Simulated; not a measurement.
Method: DFT PBE, scalar-relativistic, plane waves, PAW. Cutoff 420 eV, Γ-centred meshes of about 0.25 Å⁻¹ or finer for metals and 0.3 Å⁻¹ for insulators (2π included), Gaussian smearing. These runs have no spin polarisation.

These are static total energies at zero pressure.

Compare these two cells of TaBiO, each relaxed at this level.

A.

```
Ta Bi O
1.0
     3.20279    0.00000    0.00000
    -1.60139    2.77370    0.00000
     0.00000    0.00000    6.93195
Ta Bi O
1 1 1
Direct
  0.33333 0.66667 0.06772
  0.00000 0.00000 0.71580
  0.66667 0.33333 0.21648
```

B.

```
Ta Bi O
1.0
     6.02710    0.00000    0.00000
     0.00000    5.70589    0.00000
    -0.01567    0.00000    6.97663
Ta Bi O
4 4 4
Direct
  0.86369 0.07270 0.14063
  0.13631 0.57270 0.35937
  0.13631 0.92730 0.85937
  0.86369 0.42730 0.64063
  0.41096 0.27275 0.10031
  0.58905 0.77275 0.39969
  0.58905 0.72725 0.89969
  0.41096 0.22725 0.60031
  0.92176 0.28271 0.36582
  0.07824 0.78272 0.13418
  0.07824 0.71728 0.63418
  0.92176 0.21729 0.86582
```

Question: Which form is favoured at zero pressure, and by what margin per atom?

Answer: A is lower, by 13 meV/atom. A has space group P3m1 (No. 156), 20.5 Å³/atom and no gap on its mesh; B has space group P2_1/c (No. 14), 20.0 Å³/atom and no gap. Counting O atoms around Bi and Ta (those within 1.25 times the shortest such distance or 1.15 times the sum of covalent radii, 1.27 where that leaves under three; the shortest distance is added where it exceeds 1.18 times the sum of covalent radii), A has Ta 3, Bi 6 from 3.9 Å and B has Ta 3, Bi 6 from 3.4 Å. In A, Ta is surrounded by 3 O at 2.12 Å, 3 Bi at 3.06 Å and 6 Ta at 3.20 Å; around Bi lie 3 Ta at 3.06 Å and 6 Bi at 3.20 Å; O is surrounded by 3 Ta at 2.12 Å. In B, Ta is surrounded by 3 O at 2.01–2.12 Å, 1 Ta at 2.69 Å, 3 Bi at 2.97–3.07 Å, 1 Bi at 3.50 Å and 2 Ta at 3.63 Å; Bi has 3 Ta at 2.97–3.07 Å, 1 Bi at 3.14 Å, 6 O at 3.38–3.59 Å, 5 Bi at 3.50–3.69 Å and 1 Ta at 3.50 Å; around O lie 3 Ta at 2.01–2.12 Å, 5 O at 3.25–3.51 Å and 6 Bi at 3.38–3.59 Å. Both come from trial cells of a structure search, whose lowest cell (P4/nmm, 20.2 Å³/atom) lies 56 meV/atom below the lower of the two.

For metals, differences of a few meV/atom aren't resolved. No dispersion correction is applied, so the spacing and binding between layers, chains or molecules are poorly described (P3m1), and this can change margins and order among such cells. Spin–orbit coupling, which can matter for Bi and Ta, is left out. The zero gap of P2_1/c may come from the functional, which often closes small gaps, or the cell may be a true semimetal. Trial moments fell under 0.15 μB along the way in P3m1; another start might hold them. With atoms moved at random, A ended within 5 meV/atom of its own energy, in a cell of lower symmetry. Other cells relaxed within their symmetry can be saddle points. Some candidate types were left out of the draw beforehand, so a known form may be missing.

Wall-clock times, where recorded: PBE single point (2 runs, 3 atoms), 13 s each; PBE cell relaxation (3 runs, 3 to 12 atoms), 1.9 to 13 min each. They ran on one thread of Arm Neoverse V2. Launch command: `dft run input.yaml --threads 1 --pin off --max-ram 2560MiB --backend cpu --events-out ev --progress --plain --runs-dir out`. Each time covers all that its run computed. The hosts were shared with other jobs. The program was a development build.
